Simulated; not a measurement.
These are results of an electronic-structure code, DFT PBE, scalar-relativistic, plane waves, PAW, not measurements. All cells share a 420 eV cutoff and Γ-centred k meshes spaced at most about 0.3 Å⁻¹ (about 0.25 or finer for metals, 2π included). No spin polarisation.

These are static total energies at zero pressure.

Question: Which of these relaxed structures of Sn3P2 is the lowest in energy?
A.

```
Sn P
1.0
     6.61420    0.00000    0.00000
     0.00000    6.61420    0.00000
     0.00000    0.00000    6.61420
Sn P
6 4
Direct
  0.00000 0.50000 0.50000
  0.00000 0.50000 0.00000
  0.50000 0.00000 0.50000
  0.00000 0.00000 0.50000
  0.50000 0.00000 0.00000
  0.50000 0.50000 0.00000
  0.25000 0.25000 0.25000
  0.25000 0.75000 0.75000
  0.75000 0.75000 0.25000
  0.75000 0.25000 0.75000
```

B.

```
Sn P
1.0
     3.65614    2.11088    5.74612
    -3.65614    2.11088    5.74612
     0.00000   -4.22175    5.74612
Sn P
6 4
Cartesian
  -1.5871 2.1109 10.0557
  -1.0345 -2.4299 10.0557
  2.6216 0.3190 10.0557
  1.5871 -2.1109 7.1827
  1.0345 2.4299 7.1827
  -2.6216 -0.3190 7.1827
  0.0000 0.0000 6.2709
  0.0000 0.0000 2.3483
  0.0000 0.0000 10.9675
  0.0000 0.0000 14.8900
```

C.

```
Sn P
1.0
     3.88822    0.00000    0.00000
    -1.94411    3.36730    0.00000
     0.00000    0.00000   18.83259
Sn P
6 4
Direct
  0.00000 0.00000 0.25000
  0.00000 0.00000 0.75000
  0.33333 0.66667 0.92928
  0.66667 0.33333 0.42928
  0.33333 0.66667 0.57072
  0.66667 0.33333 0.07072
  0.33333 0.66667 0.15019
  0.66667 0.33333 0.65019
  0.33333 0.66667 0.34981
  0.66667 0.33333 0.84981
```

Answer: C. The next of these, B, lies 170 meV/atom higher. Forms: C P6_3/mmc; B anti-corundum type, R-3c; A Pn-3m. Counting P atoms around Sn (those within 1.25 times the shortest such distance or 1.15 times the sum of covalent radii; the shortest distance is added where it is long for a bond; a slash parts the counts of unlike sites): C has Sn 3/6 from 2.9 Å; B has Sn 4; A has Sn 4. All come from invented guesses. The lowest form computed isn't among them: it has the anti-tetradymite type, space group R-3m (No. 166), 24.5 Å³/atom and lies 55 meV/atom below the best shown.

Cells relaxed within their symmetry can be saddle points. Some types were kept out of the candidates beforehand, so the set may lack a known form.
